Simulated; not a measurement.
The calculation used an electronic-structure code, DFT PBE, scalar-relativistic, plane waves, PAW. Settings: cutoff 420 eV, Γ-centred meshes spaced at most about 0.3 Å⁻¹, and about 0.25 Å⁻¹ or finer for metals (2π included), Gaussian smearing. No spin polarisation.

These are static total energies at zero pressure.

Two forms of Zr2Cl were relaxed alike.

A.

Space group P6_3/mmc (No. 194). a = 3.289 Å, b = 3.289 Å, c = 13.088 Å, α = 90.00°, β = 90.00°, γ = 120.00°
```tsv
atom	site	symmetry	x	y	z
Zr	4f	3m.	0.3333	0.6667	0.5950
Cl	2c	-6m2	0.3333	0.6667	0.2500
```

B.

Space group R-3m:H (No. 166). a = 3.341 Å, b = 3.341 Å, c = 45.564 Å, α = 90.00°, β = 90.00°, γ = 120.00°
```json
{"atom": "Zr", "site": "6c", "symmetry": "3m", "x": "0.3333", "y": "0.6667", "z": "0.7493"}
{"atom": "Zr", "site": "6c", "symmetry": "3m", "x": "0.6667", "y": "0.3333", "z": "0.6948"}
{"atom": "Cl", "site": "6c", "symmetry": "3m", "x": "0.0000", "y": "0.0000", "z": "0.7884"}
```

Task: Which form is favoured at zero pressure, and by what margin per atom?

Result: B is lower, by 202 meV/atom. A has the anti-2H molybdenite type, space group P6_3/mmc (No. 194), 20.4 Å³/atom and no gap on its mesh; B has space group R-3m (No. 166), 24.5 Å³/atom and no gap. Counting Cl atoms around Zr (those within 1.25 times the shortest such distance or 1.15 times the sum of covalent radii, 1.27 where that leaves under three; a plus sign parts nearer from farther groups; the shortest distance is added where it exceeds 1.18 times the sum of covalent radii; a slash parts the counts of unlike sites), A has Zr 3 and B has Zr 3/3+3 from 4.7 Å. Both come from invented guesses.

Cells relaxed within their symmetry can be saddle points.
